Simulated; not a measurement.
## From the elastic tensor of LuAs to moduli and sound speeds

Theory: DFT PBE, scalar-relativistic, plane waves, PAW. Settings: 420 eV plane-wave cutoff, Γ-centred 14×14×14 mesh, Gaussian smearing of 0.10 eV. No spin polarisation.

Space group Fm-3m (No. 225), cubic, a = 5.697 Å. Lu has 6 As at 2.85 Å; around As lie 6 Lu at 2.85 Å.

It was reached by relaxing an invented guess, and it needn't be the stable form of this composition. In a metal, frequencies and elastic constants depend on the k mesh and the smearing, soft modes and shear constants most.

Relaxed-ion constants (GPa, on the Cartesian axes of the calculation):
```
189.2  23.7  23.7   0.0   0.0   0.0
 23.7 189.2  23.7   0.0   0.0   0.0
 23.7  23.7 189.2   0.0   0.0   0.0
  0.0   0.0   0.0  44.4   0.0   0.0
  0.0   0.0   0.0   0.0  44.4   0.0
  0.0   0.0   0.0   0.0   0.0  44.4
```

Density 8.976 g/cm³; 2 atoms in 46.23 Å³.

| Quantity | Value |
| --- | --- |
| Bulk modulus, Voigt / Reuss / Hill | 78.8 / 78.8 / 78.8 GPa |
| Shear modulus, Voigt / Reuss / Hill | 59.7 / 54.5 / 57.1 GPa |
| Young's modulus | 138 GPa |
| Poisson ratio | 0.208 |
| Pugh ratio B/G | 1.38 (under 1.75, the rule of thumb for brittle) |
| Universal anisotropy index | 0.48 |
| Longitudinal and transverse sound speeds | 4155 and 2522 m/s |
| Debye temperature from the mean sound speed | 291 K |

Timing: the PBE elastic-constant run behind this (2 atoms in its input) took 4.1 min (wall time) on one thread of Intel Xeon Platinum 8259CL (Skylake/Cascade Lake), with a peak memory of 0.72 GiB. The command was `dft run input.yaml --threads 1 --pin off --max-ram 2560MiB --backend cpu --events-out ev --progress --plain --runs-dir out`. The host was shared with other jobs. The program was a development build.
